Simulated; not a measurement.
# Two states of YbBi2ClO4

```
Cl Bi O Yb
1.0
     3.79012    0.08490   -0.01494
     0.08490    3.92496   -0.00172
    -0.03456   -0.00398    9.39888
Cl Bi O Yb
1 2 4 1
Direct
  0.03064 0.99859 0.48864
  0.47323 0.50926 0.71077
  0.48002 0.52627 0.29569
  0.47453 0.99749 0.84854
  0.99166 0.50997 0.84748
  0.53614 0.95727 0.14965
  0.03598 0.51214 0.14505
  0.00227 0.01195 0.98025
```

Single point with PBE. Cutoff 420 eV, PAW datasets, 5×5×2 (shifted by 0.5, 0, 0.5 steps) k mesh, fermi-dirac filling (width 0.1 eV).

State A: no moments (no spin polarisation). State B: Yb8 up (collinear spin).

Task: Compare the two self-consistent states.

Result: State B is lower by 13.5 meV an atom at zero smearing; in free energy at this smearing B lies -8.2 meV an atom from A.

```tsv
state	free energy (meV/atom)	largest moment in a small sphere (μB)	net moment (μB/cell)	gap on mesh (eV)	pressure (GPa)	largest force (eV/Å)
A	8.2	0.00	0.00	metal	-3.1	3.79
B	0.0	0.71	0.90	metal	-3.2	3.86
```

Origin: a strained cell with displaced atoms, so it need not be a known compound. Caveats: semilocal functionals often miss the gap of such magnets; the k mesh is coarse if the cell is a metal; atoms or cell far from equilibrium; f shells without a U or exact exchange are poorly placed; odd electron count without spin polarisation, so a magnetic state may lie lower.

Run times: of two timed runs behind this (inputs of 8 atoms), the shorter needed 61 s of wall time and the longer 82 s, on one thread (processor not recorded). The program was a development build.
